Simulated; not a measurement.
# Co3N: the cost of one run

Computed with an electronic-structure code (DFT PBE, scalar-relativistic, plane waves, PAW, unless a step's input says otherwise).

## Step 1: The starting structure

The structure is cubic, space group Fm-3m (No. 225). The conventional cell has a = 5.467 Å, b = 5.467 Å, c = 5.467 Å, α = 90.00°, β = 90.00°, γ = 90.00°. Co (site symmetry m-3m) is surrounded by 8 Co at 2.37 Å. Around Co (site symmetry -43m) lie 4 Co at 2.37 Å and 4 N at 2.37 Å. Around N (site symmetry m-3m) lie 8 Co at 2.37 Å.

As a file:

```
Co N
1.0
     0.00000    2.73369    2.73369
     2.73369    0.00000    2.73369
     2.73369    2.73369    0.00000
Co N
3 1
Direct
  0.50000 0.50000 0.50000
  0.25000 0.25000 0.25000
  0.75000 0.75000 0.75000
  0.00000 0.00000 0.00000
```

(A quick probe on a coarse mesh, which set the mesh and smearing, is not shown.)

## Step 3: Full relaxation

input.yaml reads:

```yaml
crystal:
  lattice:
    - [0.0, 2.7336854163, 2.7336854163]
    - [2.7336854163, 0.0, 2.7336854163]
    - [2.7336854163, 2.7336854163, 0.0]
  atoms:
    - { symbol: Co, position: [0.5, 0.5, 0.5], spin: 1.96 }
    - { symbol: Co, position: [0.25, 0.25, 0.25], spin: 1.9 }
    - { symbol: Co, position: [0.75, 0.75, 0.75], spin: 1.9 }
    - { symbol: "N", position: [0.0, 0.0, 0.0], spin: 0.29 }
basis:
  ecutwfc: 420
kpoints:
  mp_grid: { grid: [14, 14, 14] }
hamiltonian:
  xc: pbe
scf:
  occupations: { method: gaussian, width: 0.1 }
output:
  forces: true
  stress: true
  eigenvalues: true
  populations: true
magnetization:
  spin_polarized: true
relax:
  adjacent_minimum: "off"
  f_tol: 0.01
  max_steps: 80
  cell: { stress_tol: 0.05 }
```

The run is started by

```
$ dft run input.yaml --threads 1 --pin off --max-ram 2560MiB --backend cpu --events-out ev --progress --plain --runs-dir out
```

Q: Estimate wall time and peak memory on 1 thread of Arm Neoverse V2, shared host.

About 2.2 min, with a peak of 0.53 GiB.
